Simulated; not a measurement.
**6 guesses for NaTbC and where they end**

The calculation used DFT PBE, scalar-relativistic, plane waves, PAW, and for the lanthanide a 4f-in-core norm-conserving potential. All cells share a 690 eV cutoff and Γ-centred k meshes spaced at most about 0.3 Å⁻¹ (about 0.25 or finer for metals, 2π included). No spin polarisation in the final relaxations.

Each guess was relaxed in cell and atoms at zero pressure, within the symmetry of its start. All energies are static (0 K, no zero-point motion). Coordination counts C atoms around Na and Tb (those within 1.25 times the shortest such distance or 1.15 times the sum of covalent radii; the shortest distance is added where it is long for a bond).

```csv
guess,made from,start group,V start (Å³/atom),end group,V end (Å³/atom),coordination at the end,gap on mesh (eV),E over the lowest end (meV/atom)
1,random cell,P4mm,20.7,P4mm,25.3,"Na 4 from 3.4 Å, Tb 4",0,212
2,BaAsPd type,P-6m2,20.7,P-6m2,24.9,"Na 6 from 3.6 Å, Tb 3",0,201
3,TbCuSn type,P6_3/mmc,19.9,P6_3/mmc,15.9,"Na 6 from 2.9 Å, Tb 5",0,0
4,random cell,Cmmm,21.2,P4/mmm,35.5,"Na 8 from 4.1 Å, Tb 2",0,1097
5,random cell,P4/mmm,23.9,?,?,?,?,?
6,KCuSe type,P6_3/mmc,18.5,P6_3/mmc,16.6,"Na 3, Tb 6",0,375
```

Guess 5 as it starts:

```xyz
3
Lattice="4.4916 0.0000 0.0000 0.0000 4.4916 0.0000 0.0000 0.0000 3.5474" Properties=species:S:1:pos:R:3 pbc="T T T"
Na    0.0000    0.0000    0.0000
Tb    2.2458    2.2458    1.7737
C     2.2458    2.2458    0.0000
```

Question: Fill in the missing row: what does this guess relax into, and where does it rank?

Answer: It ends in space group P4/mmm (No. 123), with a = 3.946 Å, c = 4.500 Å, 23.4 Å³/atom and no gap. It lies 0.56 eV/atom over the lowest end, above guess 6 and below guess 4. Counting C atoms around Na and Tb, this end has Na 4, Tb 2 and the lowest (guess 3) has Na 6 from 2.9 Å, Tb 5.

```yaml
crystal:
  lattice:
    - [3.94610, 0.00000, 0.00000]
    - [0.00000, 3.94610, 0.00000]
    - [0.00000, 0.00000, 4.50010]
  atoms:
    - { symbol: Na, position: [0.00000, 0.00000, 0.00000] }
    - { symbol: Tb, position: [0.50000, 0.50000, 0.50000] }
    - { symbol: C, position: [0.50000, 0.50000, 0.00000] }
```

The zero of energy is the elements' standard structures at the same level; no fitted shifts are applied.

Question: Is the lowest end bound against the elements?

Answer: No: its formation energy is +0.34 eV/atom. The separate elements lie lower, so it is unstable against them.

For metals, differences of a few meV/atom aren't resolved. The reference form of C is held partly by dispersion forces, which this level lacks. Cells relaxed within their symmetry can be saddle points. A lower structure may well exist outside this small set. Some candidate types were left out of the draw beforehand, so a known form may be missing.

The lanthanide is trivalent by construction, without f bands, f moments or other valences. The reference runs of the other elements, and any phases without the lanthanide, used 420 eV, which shifts energies against them by under 10 meV/atom. The lanthanide's reference is the lowest of its hcp, dhcp and fcc cells.

Time and hardware: 6 of the runs behind this (PBE cell relaxation; inputs of 3 to 6 atoms) took 56 s to 5 min of wall time each (median 1.9 min), on one thread of Arm Neoverse V1. Launch command: `dft run input.yaml --threads 1 --pin off --max-ram 2560MiB --backend cpu --events-out ev --progress --plain --runs-dir out`. The hosts were shared with other jobs. The program was a development build.
